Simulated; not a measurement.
Computed with DFT PBE, scalar-relativistic, plane waves, PAW. All cells share a 420 eV cutoff and Γ-centred k meshes spaced at most about 0.3 Å⁻¹ (about 0.25 or finer for metals, 2π included). No spin polarisation.

Each guess is relaxed in cell and atoms at zero pressure, on a coarse mesh first where it starts far from rest and then on a converged one. The steps can't lower the symmetry of the start, but it can rise. Energies are static (0 K, no zero-point motion).

Two unrelaxed guesses for Ir2Ru:

A.

```cif
data_structure
_symmetry_space_group_name_H-M 'P-3m1'
_symmetry_Int_Tables_number 164
_cell_length_a 2.7010
_cell_length_b 2.7010
_cell_length_c 6.6162
_cell_angle_alpha 90.000
_cell_angle_beta 90.000
_cell_angle_gamma 120.000
_cell_volume 41.80
loop_
_atom_site_label
_atom_site_type_symbol
_atom_site_symmetry_multiplicity
_atom_site_Wyckoff_symbol
_atom_site_fract_x
_atom_site_fract_y
_atom_site_fract_z
_atom_site_occupancy
Ru1 Ru 1 a 0.00000 0.00000 0.00000 1
Ir1 Ir 2 d 0.33333 0.66667 0.66667 1
```

B.

```cif
data_structure
_symmetry_space_group_name_H-M 'P-6m2'
_symmetry_Int_Tables_number 187
_cell_length_a 2.7095
_cell_length_b 2.7095
_cell_length_c 13.1498
_cell_angle_alpha 90.000
_cell_angle_beta 90.000
_cell_angle_gamma 120.000
_cell_volume 83.61
loop_
_atom_site_label
_atom_site_type_symbol
_atom_site_symmetry_multiplicity
_atom_site_Wyckoff_symbol
_atom_site_fract_x
_atom_site_fract_y
_atom_site_fract_z
_atom_site_occupancy
Ru1 Ru 2 i 0.66667 0.33333 0.33333 1
Ir1 Ir 2 h 0.33333 0.66667 0.83333 1
Ir2 Ir 1 d 0.33333 0.66667 0.50000 1
Ir3 Ir 1 e 0.66667 0.33333 0.00000 1
```

Question: Do they relax into the same structure? If not, which is lower?

Answer: No. A ends lower, by 17 meV/atom. A: P-3m1 at 13.9 Å³/atom → P-3m1 at 14.3 Å³/atom; B: P-6m2 at 13.9 Å³/atom → P-6m2 at 14.3 Å³/atom. Counting all near atoms (those within 1.25 times the shortest distance at each site), the end of A and the end of B both have Ru 12, Ir 12. End of A. Conventional cell: a = 2.721 Å, c = 6.674 Å. Ru has 6 Ir at 2.69 Å and 6 Ru at 2.72 Å; Ir is surrounded by 3 Ru at 2.69 Å and 9 Ir at 2.72–2.78 Å. End of B. Conventional cell: a = 2.742 Å, c = 13.156 Å. Ru is surrounded by 6 Ir at 2.67–2.69 Å and 6 Ru at 2.74 Å; around Ir on a site of symmetry -6m2 lie 12 Ir at 2.74–2.75 Å; around Ir on a site of symmetry 3m lie 3 Ru at 2.67 Å and 9 Ir at 2.74–2.75 Å; 1 more site not described.

Cells without such a test can be saddle points. Shaken at random and relaxed again, the end of A came back. For metals, differences of a few meV/atom aren't resolved. Spin–orbit coupling, which can matter for Ir, is left out.
